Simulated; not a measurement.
# Two self-consistent states of NiHO2, part 2 of 2

An SCF can end in more than one state. Here NiHO2, a structure type of another compound, with these elements put in, is run from each state found earlier: which lies lowest, and what else changes?

DFT, r2SCAN, plane waves, PAW. The steps go on from the part before.

### Step 4. State B: the run

The input, input.yaml:

```yaml
crystal:
  lattice:
    - [2.81623758, 0.0, 0.0]
    - [1.40811879, -5.99282851, 0.0]
    - [0.0, 0.0, -3.63192831]
  atoms:
    - { symbol: Ni, position: [0.6834, 0.6332, 0.75] }
    - { symbol: Ni, position: [0.3166, 0.3668, 0.25] }
    - { symbol: O, position: [0.2901, 0.4198, 0.7687] }
    - { symbol: O, position: [0.7099, 0.5802, 0.2687] }
    - { symbol: O, position: [0.0818, 0.8364, 0.7656] }
    - { symbol: O, position: [0.9182, 0.1636, 0.2656] }
    - { symbol: H, position: [0.0202, 0.9596, 0.6196] }
    - { symbol: H, position: [0.9798, 0.0404, 0.1196] }
  symmetry: { detect: false, time_reversal: true }
kpoints:
  mp_grid: { grid: [7, 7, 5], shift: [0, 0, 0] }
magnetization:
  spin_polarized: true
scf:
  occupations: { method: fermi_dirac }
  lower_state_search: "off"
  max_iter: 200
hamiltonian:
  pseudopotentials: { kind: paw }
  xc: r2scan
basis:
  ecutwfc: 500
  fft_grid_basis: typed
output:
  forces: true
  stress: true
  eigenvalues: true
  bader: true
  populations: true
  elf: true
  write_potential: true
  volumetric_format: npy
  dos:
    e_range: [-12, 8]
    de: 0.05
    projected: { site_lists: { H: [H], Ni: [Ni], O: [O] } }
checkpoint:
  read: saved_state
```

The program printed:

```text
Warning: RAYON_NUM_THREADS=1 ignored (pool sized by the plan → 1); use --threads N
band count auto-derived: 41 (N_el = 62.0; filled up to band 31; 39 by the electrons, moments and atoms)
Engine: dft, x86_64-unknown-linux-gnu
Pseudopotentials: kind: paw
Pseudopotential: Ni, paw, valence charge 18, recommended cutoff 500 eV (meta_gga), Ni.paw
Pseudopotential: O, paw, valence charge 6, recommended cutoff 500 eV (meta_gga), O.paw
Pseudopotential: H, paw, valence charge 1, recommended cutoff 500 eV (meta_gga), H.paw
Functional definition: r2SCAN
  parameter k0 = 0.174
  parameter k1 = 0.065
  parameter a1 = 4.9479
  exchange = r2scan_x(k0 = k0, k1 = k1, a1 = a1)
  correlation = r2scan_c
Crystal: 8 atoms, lattice volume = 61.297 Å³
Basis set: ecut = 500 eV, 1549 PW (Γ), exchange–correlation on 96×180×108 points (64 copies of the dense FFT grid, shifted against one another)
Bands: 41, of which v1, the nominal top of the filled ones, is band 31 counted from 1 (30 counted from 0)
Symmetry: 1 space group operations
k-points: 123 of 245 (time reversal used)
Non-local potential: Ni, projectors of the file, l = 0: 3, l = 1: 2, l = 2: 3, l = 3: 1
Non-local potential: O, projectors of the file, l = 0: 2, l = 1: 2, l = 2: 1
Non-local potential: H, projectors of the file, l = 0: 2, l = 1: 1
PAW form: soft (Blöchl's): semilocal exchange-correlation on the pseudo side does not see the compensation charge
PAW frozen core: Ni, regenerated for the run's functional (the file was generated under x = pbe(κ = 0.804, μ = 0.2195149727645171), c = pbe(β = 0.06672455060314922))
PAW frozen core: O, regenerated for the run's functional (the file was generated under x = pbe(κ = 0.804, μ = 0.2195149727645171), c = pbe(β = 0.06672455060314922))
PAW one-centre angular grid: Ni, 590 points (default); XC on 160 Gauss nodes
PAW one-centre angular grid: O, 302 points (default); XC on 160 Gauss nodes
PAW one-centre angular grid: H, 302 points (default); XC on 160 Gauss nodes
Initial density: read from a saved state, or passed on in memory by an earlier SCF of this step, an earlier step, the calling program or the single point that the run made first
Initial wavefunctions: pseudopotential atomic-orbital guess
Functional: x = r2scan, c = r2scan; τ floored in thin density (d = 2e-4 eV/Å³)
iter 1 solved again at ethr=1.15e-4 eV; its pass at ethr=3.10e-3 eV (dr2=7.14e-2 eV) is discarded
SCF iter   1: F=-13993.701544 eV  HF=-13992.208800 eV  |F-HF|=1.49e0  |Δ(HF+E_count)|=         —  Δρ=2.60e-2 (↑2.60e-2 ↓2.60e-2)  dr2=7.14e-2  dr2_τ=1.14e-2  dr2_m=9.78e-2  M=0.001 μB ∫|m|=2.201 μB  β_m=0.30  ethr=1.15e-4  ⟨swp⟩=2.0  Hψ=58752  notcnv=0
preconditioner: auto → Kerker (q_TF=auto, 2.733 Å⁻¹)  [metal: Δε(μ)=0.003 eV  Ē_g=16.308 eV  σ=0.100 eV  W_gap=0.01  n_scr=22 (ndim 8)  ℏωp=32.2 eV  f_vac=0.139  D(μ)=3.69/eV (n_scr^D=40)]
spin=Collinear: Kerker preconditioning applied to the charge; magnetization (m = ρ↑ − ρ↓) channel mixes plain (no charge-response kernel on spin).
SCF iter   2: F=-13993.732612 eV  HF=-13992.976373 eV  |F-HF|=7.56e-1  |Δ(HF+E_count)|=   7.68e-1  Δρ=1.86e-2 (↑1.86e-2 ↓1.86e-2)  dr2=3.69e-2  dr2_τ=1.05e0  dr2_m=4.93e-2  M=-0.003 μB ∫|m|=2.192 μB  β_m=0.65  ethr=1.15e-4  ⟨swp⟩=2.2  Hψ=20973  notcnv=0
SCF iter   3: F=-13993.749352 eV  HF=-13993.756773 eV  |F-HF|=7.42e-3  |Δ(HF+E_count)|=   7.80e-1  Δρ=2.86e-3 (↑2.26e-3 ↓2.86e-3)  dr2=9.39e-3  dr2_τ=1.88e-4  dr2_m=7.99e-4  M=0.033 μB ∫|m|=2.193 μB  β_m=0.52  ethr=5.95e-5  ⟨swp⟩=3.0  Hψ=21793  notcnv=0  defer=12
SCF iter   4: F=-13993.752402 eV  HF=-13993.757302 eV  |F-HF|=4.90e-3  |Δ(HF+E_count)|=   5.29e-4  Δρ=2.04e-3 (↑2.04e-3 ↓2.02e-3)  dr2=5.81e-3  dr2_τ=6.13e-5  dr2_m=6.29e-4  M=-0.028 μB ∫|m|=2.193 μB  β_m=0.38  ethr=1.51e-5  ⟨swp⟩=2.1  Hψ=14090  notcnv=0  defer=12
SCF iter   5: F=-13993.757247 eV  HF=-13993.757268 eV  |F-HF|=2.10e-5  |Δ(HF+E_count)|=   3.44e-5  Δρ=6.40e-4 (↑6.40e-4 ↓6.03e-4)  dr2=4.75e-4  dr2_τ=1.19e-5  dr2_m=6.26e-5  M=-0.003 μB ∫|m|=2.193 μB  β_m=0.69  ethr=9.38e-6  ⟨swp⟩=1.0  Hψ=11051  notcnv=0  defer=12
SCF iter   6: F=-13993.757240 eV  HF=-13993.757581 eV  |F-HF|=3.42e-4  |Δ(HF+E_count)|=   3.13e-4  Δρ=5.70e-4 (↑5.70e-4 ↓5.14e-4)  dr2=4.22e-4  dr2_τ=5.49e-6  dr2_m=1.88e-5  M=-0.003 μB ∫|m|=2.195 μB  β_m=0.58  ethr=7.66e-7  ⟨swp⟩=2.0  Hψ=15874  notcnv=0  defer=12
SCF iter   7: F=-13993.757549 eV  HF=-13993.757569 eV  |F-HF|=2.06e-5  |Δ(HF+E_count)|=   1.20e-5  Δρ=1.44e-4 (↑1.35e-4 ↓1.44e-4)  dr2=4.86e-5  dr2_τ=5.95e-7  dr2_m=2.38e-6  M=-0.000 μB ∫|m|=2.195 μB  β_m=0.77  ethr=6.81e-7  ⟨swp⟩=2.0  Hψ=12783  notcnv=0  defer=13
SCF iter   8: F=-13993.757568 eV  HF=-13993.757572 eV  |F-HF|=4.67e-6  |Δ(HF+E_count)|=   2.84e-6  Δρ=6.86e-5 (↑6.86e-5 ↓5.98e-5)  dr2=1.11e-5  dr2_τ=1.92e-7  dr2_m=5.83e-7  M=-0.000 μB ∫|m|=2.195 μB  β_m=0.84  ethr=7.83e-8  ⟨swp⟩=2.5  Hψ=16061  notcnv=0  defer=13
SCF iter   9: F=-13993.757569 eV  HF=-13993.757572 eV  |F-HF|=3.55e-6  |Δ(HF+E_count)|=   6.15e-8  Δρ=5.38e-5 (↑4.09e-5 ↓5.38e-5)  dr2=5.85e-6  dr2_τ=5.28e-8  dr2_m=2.72e-7  M=-0.000 μB ∫|m|=2.195 μB  β_m=0.87  ethr=1.79e-8  ⟨swp⟩=2.2  Hψ=15405  notcnv=0  defer=13
SCF iter  10: F=-13993.757572 eV  HF=-13993.757573 eV  |F-HF|=1.03e-6  |Δ(HF+E_count)|=   2.23e-7  Δρ=2.34e-5 (↑2.34e-5 ↓2.00e-5)  dr2=1.47e-6  dr2_τ=2.68e-8  dr2_m=5.27e-8  M=0.000 μB ∫|m|=2.195 μB  β_m=0.80  ethr=9.43e-9  ⟨swp⟩=2.8  Hψ=16355  notcnv=0  defer=13
SCF iter  11: F=-13993.757572 eV  HF=-13993.757572 eV  |F-HF|=2.84e-7  |Δ(HF+E_count)|=   1.16e-7  Δρ=1.59e-5 (↑1.56e-5 ↓1.59e-5)  dr2=5.21e-7  dr2_τ=6.66e-9  dr2_m=3.29e-8  M=0.000 μB ∫|m|=2.195 μB  β_m=0.90  ethr=2.37e-9  ⟨swp⟩=2.5  Hψ=15205  notcnv=0  defer=13
SCF iter  12: F=-13993.757572 eV  HF=-13993.757573 eV  |F-HF|=2.44e-7  |Δ(HF+E_count)|=   2.57e-8  Δρ=1.33e-5 (↑1.33e-5 ↓1.30e-5)  dr2=2.97e-7  dr2_τ=3.23e-9  dr2_m=2.03e-8  M=0.000 μB ∫|m|=2.195 μB  β_m=0.89  ethr=8.41e-10  ⟨swp⟩=2.2  Hψ=15660  notcnv=0  defer=13
SCF iter  13: F=-13993.757570 eV  HF=-13993.757573 eV  |F-HF|=2.93e-6  |Δ(HF+E_count)|=   1.80e-7  Δρ=4.76e-5 (↑4.17e-5 ↓4.76e-5)  dr2=3.01e-6  dr2_τ=1.02e-8  dr2_m=2.92e-7  M=-0.001 μB ∫|m|=2.195 μB  β_m=0.55  ethr=4.79e-10  ⟨swp⟩=2.0  Hψ=17662  notcnv=0  defer=13  recentre
SCF iter  14: F=-13993.757572 eV  HF=-13993.757572 eV  |F-HF|=3.44e-10  |Δ(HF+E_count)|=   2.03e-7  Δρ=1.89e-6 (↑1.89e-6 ↓1.63e-6)  dr2=7.34e-9  dr2_τ=6.79e-11  dr2_m=6.20e-10  M=-0.000 μB ∫|m|=2.195 μB  ethr=1.61e-10  ⟨swp⟩=7.6  Hψ=71297  notcnv=0
SCF 1 converged in 14 iterations: F = -13993.757572 eV  dr2 = 7.34e-9
SCF converged after 14 iterations
Magnetization: -0.0000 μB (31.0000 up, 31.0000 down)
Absolute magnetization: 2.1971 μB (∫|ρ↑−ρ↓|, with the PAW one-centre terms)
Spin contamination: 0.8741 ħ² per cell (⟨S²⟩ above its minimum at these occupations)
Per-site moments (μB) at R_I (Å): [(-0.9014114417518492, 0.732875767561219), (0.9014094468451241, 0.7328757675612189), (0.015581412304874222, 0.7328757675612189), (-0.015584161089967822, 0.732875767561219), (-0.019073997583819148, 0.37496420334424263), (0.01907536595767453, 0.3749642033442429), (-0.0007658116884856487, 0.37496420334424263), (0.0007658298221759595, 0.3749642033442429)]
Free energy (F): -13993.757572 eV
Harris-Foulkes:  -13993.757572 eV  (|F-HF|=3.44e-10)
Internal energy: -13993.644905 eV  (E = F + TS)
E sigma→0 (E₀):  -13993.701239 eV
Entropy (-TS):   -0.112668 eV (-14.083 meV/atom)
Fermi energy:    9.631090 eV
--- Per-component energies (eV) ---
  E_band       = -981.914075
  E_kinetic    = 1298.068325
  E_local      = -12328.957763  (includes V_loc(G=0)·N_el)
  E_nonlocal   = 1470.742677
  E_hartree    = 5230.256179
  E_xc         = -470.220186
  E_vxc        = -682.636502  (∫ρ·V_xc dr)
  E_paw        = -3918.495786  (= ΣΔE_a)
  E_vpaw       = -1244.782034  (= ΣTr[D̂ρ^β])
  E_aug_tail   = 0.004060  (compensation charges beyond the density's cutoff)
  E_vtau       = 45.140624  (kinetic-family band-sum trace: ∫τ·v_τ [+ j·A + Jᵃ·Aᵃ] dr)
  E_ewald      = -5274.314511
  E_core_change = -0.727901  (= ΣΔE_core)
  E_smearing   = -0.112668  (= −TS)
  E_closure    = -0.000000  (closes the sum)
  Σ components = -13993.757572   (vs F -13993.757572, Δ=0.00e0)
--- Forces (eV/Å), atoms counted from 1 ---
  atom   1  Ni    -0.00000757    -0.64826583    -1.36149724
  atom   2  Ni     0.00000625     0.64827289    -1.36153534
  atom   3  O     -0.00000115     0.37752470     1.44038922
  atom   4  O      0.00000301    -0.37753183     1.44038580
  atom   5  O     -0.00000174     2.11716736    -2.72949510
  atom   6  O      0.00000149    -2.11717856    -2.72951105
  atom   7  H     -0.00000010    -2.99952005     2.65062789
  atom   8  H      0.00000032     2.99952295     2.65062572
  max |Σ_I F_I| component: 1.01e-5 eV/Å
--- Stress (GPa, compression-positive) ---
       23.094360       0.000038       0.000015
        0.000001      28.261680       0.000013
       -0.000022       0.000033      38.041929
  P = ⅓ Tr σ = 29.7993 GPa (297.993 kbar)
--- Band table (eV; the first three rows and the last of 246) ---
  k-point 0 ↑: bands = ["-99.4399", "-97.6184", "-58.3528", "-58.3337", "-58.2655", "-56.6809", "-56.5730", "-56.5100", "-13.1613", "-11.8442", "-11.6167", "-10.3373", "0.5117", "0.6771", "1.7011", "3.0534", "3.6280", "4.0406", "4.1668", "5.2709", "5.6285", "6.1196", "6.1925", "6.3106", "6.8592", "7.0513", "7.2505", "7.3274", "7.9979", "8.3837", "8.5790", "10.0747", "10.5685", "11.9353", "15.0401", "18.6891", "20.4071", "21.9839", "22.7244", "23.5543", "23.7663"]
  k-point 1 ↑: bands = ["-99.4399", "-97.6184", "-58.3528", "-58.3341", "-58.2655", "-56.6814", "-56.5730", "-56.5100", "-12.9717", "-11.7275", "-11.6684", "-10.4390", "0.2839", "0.5299", "1.5832", "3.0431", "3.8113", "3.9823", "4.0579", "4.4714", "5.5483", "5.8296", "5.8895", "6.2018", "6.8387", "7.2465", "7.3780", "7.6683", "7.7000", "8.1218", "9.5302", "10.1728", "11.3895", "11.9549", "15.8080", "19.2191", "20.3193", "20.9949", "22.6998", "23.5944", "24.6963"]
  k-point 2 ↑: bands = ["-99.4399", "-97.6184", "-58.3527", "-58.3349", "-58.2655", "-56.6822", "-56.5729", "-56.5099", "-12.5122", "-12.0214", "-11.2615", "-10.7690", "0.0629", "0.2644", "1.6643", "2.7735", "3.0383", "3.8636", "3.9542", "4.1011", "5.4802", "5.5663", "5.6889", "5.8253", "6.8298", "7.3684", "7.6602", "7.8873", "7.9646", "8.2726", "10.3487", "10.3861", "11.9920", "12.1297", "17.3286", "18.9970", "20.3630", "20.4482", "22.9724", "23.3429", "25.5038"]
  k-point 122 ↓: bands = ["-99.4380", "-97.6164", "-58.3823", "-58.3320", "-58.2614", "-56.6791", "-56.6060", "-56.5056", "-12.2511", "-11.4582", "-11.0194", "-10.7048", "0.8641", "1.1204", "1.7793", "2.3957", "2.7934", "2.9974", "3.5280", "3.9189", "4.8924", "5.4518", "5.7798", "6.0294", "6.7798", "7.0814", "7.3234", "7.4492", "7.7156", "8.0181", "9.3251", "9.5336", "11.4275", "11.5805", "18.9606", "20.2290", "20.8272", "22.0432", "22.8881", "23.1905", "23.8846"]
--- Löwdin populations: 8 sites ---
  site symbol       q [e]    m [muB]
     0     Ni     16.6982    -0.8824
     1     Ni     16.6982     0.8824
     2      O      6.7778     0.0207
     3      O      6.7778    -0.0207
     4      O      6.7731    -0.0698
     5      O      6.7731     0.0698
     6      H      0.6072    -0.0008
     7      H      0.6072     0.0008
  spilling = 0.004635 (of n_electrons = 62.000000)
--- Bader charges: 8 sites ---
  site symbol  charge [e]  shift [e]    m [muB]
     0     Ni      1.4891     0.0160    -0.9372
     1     Ni      1.4891     0.0160     0.9372
     2      O     -0.9650     0.0107     0.0153
     3      O     -0.9650     0.0107    -0.0154
     4      O     -1.1619     0.0001    -0.0434
     5      O     -1.1619     0.0001     0.0434
     6      H      0.6378     0.0054    -0.0013
     7      H      0.6378     0.0054     0.0013
  estimated error of the sums over rays = 2.8e-4 e
```

It took 3.1 min on 1 thread of an x86-64 CPU, shared host; peak memory 0.89 GiB.

### Step 5. State B: levels and charges

States per cell by energy window, from dos.tsv and pdos.tsv (tetrahedra; eV from the Fermi level):

```
from    to  total    up  down  Ni d   O p
-8.0  -7.0   2.44  1.22  1.22  0.65  1.64
-7.0  -6.0   4.49  2.25  2.25  1.66  2.67
-6.0  -5.0   4.63  2.31  2.31  1.27  3.17
-5.0  -4.0   3.60  1.79  1.79  1.00  2.48
-4.0  -3.0   4.14  2.07  2.07  1.36  2.68
-3.0  -2.0   6.44  3.22  3.22  4.94  1.37
-2.0  -1.0   5.64  2.82  2.82  3.76  1.75
-1.0   0.0   1.82  0.91  0.91  0.95  0.76
 0.0   1.0   2.02  1.01  1.01  0.91  1.04
 1.0   2.0   2.19  1.09  1.09  1.43  0.64
 2.0   3.0   1.90  0.95  0.95  1.14  0.69
 3.0   4.0   0.00  0.00  0.00  0.00  0.00
 4.0   5.0   0.00  0.00  0.00  0.00  0.00
```

By element, from the tables in the log (a charge is positive for electrons lost): Löwdin charges also hold the electrons that the projection spills.

```
element  atoms  Bader charge (e)  Bader volume (Å³)  Löwdin charge (e)  Bader moment, size (μB)
     Ni      2             +1.49                6.8              +1.30                     0.94
      O      4    -1.16 to -0.97        9.6 to 12.8     -0.78 to -0.77             0.02 to 0.04
      H      2             +0.64                1.4              +0.39                     0.00
```

Löwdin charges rest on a small set of atomic orbitals that misses 0.5 % of the electrons, so they need not add up to the cell's charge and can differ from Bader's even in sign.

The main site moments: Ni1 down, Ni2 up.

### Step 6. The states side by side

This closing draws on all 2 parts.

```
state  free energy (meV/atom)  largest site moment (μB)  size of the net moment (μB/cell)    gap (eV)  pressure (GPa)  largest force (eV/Å)  SCF cycles
    A                     0.0                      0.89                              2.00  half-metal            29.5                  4.00          15
    B                     7.7                      0.90                              0.00       metal            29.8                  4.00          14
```

What this shows: State A wins by 7.7 meV per atom over B. They differ in kind: A is a half-metal, B is a metal. The atoms are far from rest (forces to 4.0 eV/Å), so order and character hold for this geometry alone. Every run converged, so convergence alone does not show that a state is the lowest.

Caveats: a 3d oxide or halide that comes out metallic without a U or exact exchange, which may be an insulator in nature; the k mesh is coarse for a cell without a gap.
